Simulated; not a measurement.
# Structure search for DyAs₄Os

Computed with DFT PBE, scalar-relativistic, plane waves, PAW, and for the lanthanide a 4f-in-core norm-conserving potential. All cells share a 630 eV cutoff and Γ-centred k meshes spaced at most about 0.3 Å⁻¹ (about 0.25 or finer for metals, 2π included). No spin polarisation.

Formation energies are uncorrected and refer to the elements' standard structures at the same level.

Temperature and zero-point effects are left out. The comparison covers the computed candidates alone. Spin–orbit coupling, which can matter for Os, is left out. The reference form of As is held partly by dispersion forces, which this level lacks.

Invented guesses were relaxed alike, and ends that match in structure were merged. ΔE counts from the first row. Coordination counts As atoms around Dy and Os (those within 1.25 times the shortest such distance or 1.15 times the sum of covalent radii, 1.27 where that leaves under three). The ends were matched against large subsets of the Crystallography Open Database and the Materials Project, so a missing match doesn't prove that a structure is unreported.

```tsv
#	reached from	type and space group	atoms	Å³/atom	coordination	ΔE (meV/atom)	gap on mesh (eV)	in databases
1	NbVH4 type (P4/mmm)	P4/mmm (No. 123)	6	21.1	Dy 8, Os 8	0	0.00	no match
2	random cell	Cmmm (No. 65)	6	21.2	Dy 8, Os 8	102	0.00	no match
3	random cell	I4/mmm (No. 139)	6	20.5	Dy 8, Os 8	215	0.00	no match
```

The lowest: Space group P4/mmm (No. 123), tetragonal, a = 4.093 Å, c = 7.552 Å. Dy is surrounded by 8 As at 3.00 Å; As is surrounded by 2 Os at 2.59 Å, 4 As at 2.89 Å, 2 Dy at 3.00 Å and 1 As at 3.17 Å; Os is surrounded by 8 As at 2.59 Å. Its energy over the elements is −0.29 eV/atom. It lies below the elements, which doesn't yet make it stable against other compounds or structures. An observed structure of this formula, if there is one, may be missing.

```yaml
crystal:
  lattice:
    - [4.09288, 0.00000, 0.00000]
    - [0.00000, 4.09288, 0.00000]
    - [0.00000, 0.00000, 7.55222]
  atoms:
    - { symbol: Dy, position: [0.00000, 0.00000, 0.00000] }
    - { symbol: As, position: [0.50000, 0.00000, 0.70956] }
    - { symbol: As, position: [0.00000, 0.50000, 0.29044] }
    - { symbol: As, position: [0.50000, 0.00000, 0.29044] }
    - { symbol: As, position: [0.00000, 0.50000, 0.70956] }
    - { symbol: Os, position: [0.50000, 0.50000, 0.50000] }
```

The second: Space group Cmmm (No. 65), orthorhombic, a = 5.463 Å, b = 6.708 Å, c = 6.958 Å. Dy is surrounded by 8 As at 2.97 Å and 2 Os at 3.48 Å; As is surrounded by 2 Os at 2.60 Å, 2 As at 2.73 Å, 1 As at 2.90 Å, 2 Dy at 2.97 Å and 2 As at 3.35 Å; around Os lie 8 As at 2.60 Å and 2 Dy at 3.48 Å. Counting As atoms around Dy and Os, the first and the second both have Dy 8, Os 8. Cells relaxed within their symmetry can be saddle points.

```
Dy As Os
1.0
     2.73161   -3.35390    0.00000
     2.73161    3.35390    0.00000
     0.00000    0.00000    6.95763
Dy As Os
1 4 1
Direct
  0.00000 0.00000 0.00000
  0.00000 0.50000 0.29170
  0.50000 0.00000 0.70830
  0.00000 0.50000 0.70830
  0.50000 0.00000 0.29170
  0.00000 0.00000 0.50000
```

Some structure types and database cells were kept out of the candidates from the start, so a known form may be missing.

The lanthanide is trivalent by construction, without f bands, f moments or other valences. The reference runs of the other elements, and any phases without the lanthanide, used 420 eV, which shifts energies against them by under 10 meV/atom. The lanthanide's reference is the lowest of its hcp, dhcp and fcc cells.
